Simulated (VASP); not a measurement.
## LiS: single point with PBE

LiS:

```
Li S
1.0
     0.00000    2.50660    2.50660
     2.50660    0.00000    2.50660
     2.50660    2.50660    0.00000
Li S
1 1
Cartesian
  2.5066 2.5066 2.5066
  0.0000 0.0000 0.0000
```

The cell was built by a generator and needn't be a form met in nature.

```
Program                : VASP 6.6.1
Task                   : single point
Functional             : PBE
Potentials or basis    : VASP PAW PBE potentials, release 64 (Li_sv, S)
Cutoff                 : 520 eV
k mesh                 : 9 × 9 × 9
Occupations            : fermi-dirac, width 0.05 eV
Spin                   : no spin polarisation
Further INCAR settings : ALGO = Normal; EDIFF = 1e-07; NBANDS = 12
```

```
Band gap on the k mesh : none (metal or under the smearing width)
```

Levels at points of the mesh, in eV from the Fermi level:
| k point | band 1 | band 2 | band 3 | band 4 | band 5 | band 6 | band 7 | band 8 | band 9 | band 10 |
| --- | --- | --- | --- | --- | --- | --- | --- | --- | --- | --- |
| (0.00, 0.00, 0.00) | -44.08 | -12.25 | 0.65 | 0.65 | 0.65 | 7.22 | 10.27 | 10.27 | 10.27 | 13.17 |

It took 13 s on 1 thread of Intel(R) Xeon(R) Platinum 8488C (Sapphire Rapids), with other jobs on the host, peak memory 0.15 GiB.
